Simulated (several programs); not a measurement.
What each method gives for In₂SbAs (ordering on zincblende)

In₂SbAs as one 4-atom ordering (P-4m2) on the zincblende lattice, relaxed with r2SCAN in the unnamed code, was computed with several methods. Space group P-4m2 (No. 115), tetragonal; a = 4.482 Å, c = 6.333 Å in the conventional setting, 31.81 Å³ an atom. Around As lie 4 In at 2.68 Å; around In lie 2 As at 2.68 Å and 2 Sb at 2.81 Å; around Sb lie 4 In at 2.81 Å. Values at 0 K without nuclear motion; spin polarisation is off, and the phase may be a hypothetical one.

Space group P-4m2 (No. 115). a = 4.482 Å, b = 4.482 Å, c = 6.333 Å, α = 90.00°, β = 90.00°, γ = 90.00°
```csv
atom,site,symmetry,x,y,z
As,1a,-4m2,0.0000,0.0000,0.0000
In,2g,2mm.,0.0000,0.5000,0.7669
Sb,1c,-4m2,0.5000,0.5000,0.5000
```

Gaps and times are for a single point on this cell; volume and bulk modulus come from each method's own relaxation or energy curve at fixed shape, which is too stiff where a cell has free coordinates or axes. Times are rough, from shared hosts (Arm Neoverse N1). A double dagger marks a value from a curve with shape and coordinates held. PM6 (MOPAC), PM7 (MOPAC) treat a cluster of cells at its zone centre, which samples few k points: where these miss a band edge, the gap comes out too large for that reason alone. Gaps from k meshes are read at a limited set of points (mesh, symmetry points, PBE's band edges), so each method's own least gap may be somewhat smaller. xTB and the PM methods were fitted mostly to molecules, and can miss a solid's gap by electronvolts. Minimal bases can be far off for gaps. Times of the plane-wave ladder aren't listed, since it ran on unlike processors and cards. d marks a direct gap, i an indirect one (no mark: not told apart), a dash a value that wasn't computed or didn't pass its checks.

| method | kind | gap (eV) | own volume (Å³/atom) | bulk modulus (GPa) | atoms computed | processor time |
| --- | --- | --- | --- | --- | --- | --- |
| light PBE (260 eV and a coarse mesh) | light plane-wave | 0 | – | – | 4 | 3.8 s |
| PM6 (MOPAC) | semi-empirical | 5.02 | – | – | cluster | – |
| PM7 (MOPAC) | semi-empirical | 5.26 | – | – | cluster | – |
| PBE/SZV (CP2K) | small basis | 0 | 34.02‡ | 44‡ | 4 | – |
| PBE/single zeta (GPAW) | small basis | 0 | – | – | 4 | – |
| PBE | semilocal | 0 | 33.00 | 42‡ | 4 | – |
| PBE/DZVP (CP2K) | small basis | 0 | 33.33‡ | 42‡ | 4 | – |
| r2SCAN | semilocal | 0 | 31.81 | 49‡ | 4 | – |
| PBE+SOC | semilocal | 0.06 d | – | – | 4 | – |
| HSE06 | hybrid | 0.07 d | – | – | 4 | – |

Volumes against r2SCAN's: PBE +3.7 %.

Runs without a result: GFN1-xTB (tblite) (single point), GFN2-xTB (tblite) (single point).

With PBE and r2SCAN the bands overlap or touch, or nearly. Semilocal functionals can close a real gap, so this doesn't show a metal; small gaps of other methods may in turn close between the points read or with spin-orbit coupling, and the solid may be a semimetal.

Only the rows marked +SOC include spin-orbit coupling.
